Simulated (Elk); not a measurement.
A metal with nuclear charge 11.16 (Na–Mg)

In a virtual crystal each site holds one averaged atom with a fractional nuclear charge, a model of a random alloy or of doping without local disorder.

Elk 11.2.3 (with local patches), all-electron APW+lo, PBEsol, scalar-relativistic bands, R·Kmax = 7.5, lmax = 8, energies extrapolated to zero smearing, Fermi–Dirac smearing of 0.054 eV, spheres of 2.60 bohr, meshes bcc 13×13×13, fcc 13×13×13, hcp 12×12×7; all structures at 36.46 Å³/atom, hcp at c/a = 1.62. For eight real non-magnetic metals such differences agreed with a second LAPW code within 2 meV/atom on the same meshes, but the meshes themselves leave up to 10 meV/atom. N(EF) comes from the interpolated density of states. The volume was set, not relaxed.

Task: Which structure is lowest at this volume?

Result: hcp, 1 meV/atom below fcc, too close to call on these meshes:

| structure | E − E(bcc, no spin) (meV/atom) | N(EF), interpolated DOS (states/eV/atom) |
| --- | --- | --- |
| bcc | 0.0 | 0.55 |
| fcc | -4.2 | 0.54 |
| hcp | -5.1 | 0.51 |

Cost: 3 timed runs behind this took 11 to 29 s of wall time each, on one thread of Arm Neoverse N1. Launch command: `OMP_NUM_THREADS=1 elk`. The hosts were shared with other jobs.
